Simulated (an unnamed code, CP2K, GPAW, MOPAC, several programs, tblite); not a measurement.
## Many methods on one cell: CdO (wurtzite)

CdO (wurtzite), relaxed with r2SCAN in the unnamed code, was computed with several methods. Space group P6_3mc (No. 186), hexagonal; a = 3.650 Å, c = 5.635 Å in the conventional setting, 16.25 Å³ an atom. Cd has 4 O at 2.19–2.22 Å; O has 4 Cd at 2.19–2.22 Å. No spin polarisation and no zero-point or thermal motion; the cell was built from a prototype and may be hypothetical.

```cif
data_structure
_symmetry_space_group_name_H-M 'P6_3mc'
_symmetry_Int_Tables_number 186
_cell_length_a 3.6501
_cell_length_b 3.6501
_cell_length_c 5.6350
_cell_angle_alpha 90.000
_cell_angle_beta 90.000
_cell_angle_gamma 120.000
_cell_volume 65.02
loop_
_atom_site_label
_atom_site_type_symbol
_atom_site_symmetry_multiplicity
_atom_site_Wyckoff_symbol
_atom_site_fract_x
_atom_site_fract_y
_atom_site_fract_z
_atom_site_occupancy
Cd1 Cd 2 b 0.33333 0.66667 0.99052 1
O1 O 2 b 0.33333 0.66667 0.38448 1
```

Gaps and times are for a single point on this cell; volume and bulk modulus come from each method's own relaxation or energy curve at fixed shape, which is too stiff where a cell has free coordinates or axes. Times are rough, from shared hosts (Intel Xeon Platinum 8259CL CPU @ 2.50GHz), and each method has its own mesh and cell size. A double dagger marks a value from a curve with shape and coordinates held. PM6 (MOPAC), PM7 (MOPAC), GFN1-xTB (tblite), GFN2-xTB (tblite) treat a cluster of cells at its zone centre, which samples few k points: where these miss a band edge, the gap comes out too large for that reason alone. Gaps from k meshes are read at a limited set of points (mesh, symmetry points, PBE's band edges), so each method's own least gap may be somewhat smaller. xTB and the PM methods were fitted mostly to molecules, and can miss a solid's gap by electronvolts. Minimal bases can be far off for gaps. d marks a direct gap, i an indirect one (no mark: not told apart), a dash a value that wasn't computed or didn't pass its checks.

```tsv
method	kind	gap (eV)	own volume (Å³/atom)	bulk modulus (GPa)	atoms computed	processor time
light PBE (260 eV and a coarse mesh)	light plane-wave	0	–	–	4	2.1 s
PM7 (MOPAC)	semi-empirical	7.64	–	–	72	–
GFN1-xTB (tblite)	tight binding	0.03	–	–	72	–
PM6 (MOPAC)	semi-empirical	3.21	–	–	72	–
GFN2-xTB (tblite)	tight binding	0	–	–	72	–
PBE	semilocal	0	16.90	92‡	4	11 s
PBE/SZV (CP2K)	small basis	0	17.66‡	91‡	4	–
r2SCAN	semilocal	0.18 d	16.25	109‡	4	22 s
PBE/DZVP (CP2K)	small basis	0	17.17‡	90‡	4	–
PBE/single zeta (GPAW)	small basis	0.02 d	–	–	4	–
```

Against r2SCAN (0.18 eV) and with closed or daggered gaps left aside, the nearest gap at the points sampled is that of GFN1-xTB (tblite) (-0.15 eV) and the farthest that of PM7 (MOPAC) (+7.46 eV). r2SCAN is only a yardstick of convenience: semilocal gaps usually lie below measured ones, which GLLB-SC and hybrids aim to mend.

Volumes against r2SCAN's: PBE +4.0 %.

With PBE the bands overlap or touch, or nearly. Semilocal functionals can close a real gap, so this doesn't show a metal; small gaps of other methods may in turn close between the points read or with spin-orbit coupling, and the solid may be a semimetal.

Spin-orbit coupling is left out.
